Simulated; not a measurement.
Al₃As₂N, ordered on the zincblende lattice (Imm2) with 6 atoms a cell was put through the program (plane waves). Cell and atoms come from a relaxation with r2SCAN.

The cell:
```cif
data_structure
_symmetry_space_group_name_H-M 'P 1'
_symmetry_Int_Tables_number 1
_cell_length_a 6.4430
_cell_length_b 6.4430
_cell_length_c 6.4430
_cell_angle_alpha 146.679
_cell_angle_beta 58.906
_cell_angle_gamma 132.909
_cell_volume 106.69
loop_
_atom_site_label
_atom_site_type_symbol
_atom_site_fract_x
_atom_site_fract_y
_atom_site_fract_z
_atom_site_occupancy
N1 N 0.99874 0.99874 0.00000 1
Al1 Al 0.18236 0.68236 0.50000 1
As1 As 0.33252 0.99539 0.33713 1
Al2 Al 0.64938 0.78906 0.86032 1
As2 As 0.65827 0.99539 0.66287 1
Al3 Al 0.92873 0.78906 0.13968 1
```

Main lines of the log:
```
scf.n_extra_bands = 5 over 22 filled bands (N_el = 44.0): the run solves 27 bands
Crystal: 6 atoms, lattice volume = 106.692 Å³
Basis set: ecut = 420 eV, 2085 PW (Γ), FFT grids on a1+a2, a2+a3, a3
Bands: 27, of which v1, the nominal top of the filled ones, is band 22 counted from 1 (21 counted from 0)
Symmetry: 4 space group operations
Space group: Imm2 (ITA 44)
k-points: 95 of 512 (time reversal used)
preconditioner: auto → Kerker (q_TF=auto, 2.354 Å⁻¹)  [metal: Δε(μ)=0.040 eV  σ=0.020 eV  ℏωp=17.6 eV]
SCF 1 converged in 8 iterations: F = -11712.192882 eV  dr2 = 1.88e-8
NSCF: frozen V_eff on 114 k-points
Free energy (F): -11712.192882 eV
Internal energy: -11712.192640 eV  (E = F + TS)
E sigma→0 (E₀):  -11712.192761 eV
Entropy (-TS):   -0.000242 eV (-0.040 meV/atom)
Fermi energy:    8.130730 eV
--- Per-component energies (eV) ---
  E_band       = -487.246307
  E_kinetic    = 410.460737
  E_local      = -4393.600622
  E_nonlocal   = -1265.132412
  E_hartree    = 2326.145074
  E_xc         = -339.782156
  E_vxc        = -324.559307
  E_paw        = -5200.235144
  E_vpaw       = 433.295601
  E_ewald      = -3250.048221
  E_smearing   = -0.000242
--- Forces (eV/Å), atoms counted from 1 ---
  atom   1  N       0.00000      0.00000      0.14637
  atom   2  Al      0.00000      0.00000    -0.16714
  atom   3  As      0.00000    -0.04164    -0.05647
  atom   4  Al      0.00000      0.03880      0.06685
  atom   5  As      0.00000      0.04164    -0.05647
  atom   6  Al      0.00000    -0.03880      0.06685
--- Stress (GPa, compression-positive) ---
        2.220046       0.000000       0.000000
        0.000000       2.469996       0.000000
        0.000000       0.000000       2.359719
  P = ⅓ Tr σ = 2.3499 GPa (23.499 kbar)
--- Band table (eV; the first three rows and the last of 95) ---
  k-point 0: bands = […, 3.4253, 3.6771, 6.6450, 6.6459, 6.7368, 7.8825, 7.9711, 10.6018, 11.0457, 12.8630, …]
  k-point 1: bands = […, 3.5711, 3.5932, 5.8632, 6.4749, 6.5514, 6.8788, 8.6403, 11.1555, 11.9362, 12.7960, …]
  k-point 2: bands = […, 3.8589, 3.9782, 4.7774, 5.3393, 6.0177, 6.4611, 9.7675, 10.6685, 11.5105, 12.0771, …]
  k-point 94: bands = […, 3.6580, 4.9418, 5.1905, 5.8847, 6.7221, 8.1394, 8.1582, 10.1713, 11.3768, 11.4521, …]
```

**Question.** Reconstruct the input, leaving the band path aside.

**Answer.**
```yaml
crystal:
  # lattice and atoms as above
kpoints:
  mp_grid: { grid: [8, 8, 8] }
hamiltonian:
  xc: pbe
scf:
  occupations: { method: fermi_dirac, width: 0.02 }
  n_extra_bands: 5
output:
  forces: true
  stress: true
  eigenvalues: true
```
The compression on the r2SCAN cell fits PBE, which tends to larger cells. A single point prints forces and stress when the output block asks for them. The lines shown narrow the functional down without fixing it; this is the one that was run. Keys that aren't typed take their defaults; thresholds and the kind of smearing can't be read off these lines.

PBE gives no gap: the lowest nominally empty band dips 0.17 eV below the top of the last filled one (its bottom at Γ, the top at X), so the cell is a metal or semimetal at this level.

Command: `dft run input.yaml --threads 4 --pin off --max-ram 6451MiB --backend cpu --events-out ev --progress --plain --runs-dir out`.

**Question.** It took 9.5 s on 4 threads of Arm Neoverse V2, with other jobs on the host. What peak of host memory did it reach?

**Answer.** About 0.51 GiB.

No spin polarisation and no zero-point or thermal motion; the cell was built from a prototype and may be hypothetical.

The runs are scalar-relativistic, without spin-orbit coupling.

Where bands overlap, v1 and c1 are numbered by the electron count and aren't everywhere filled or empty.
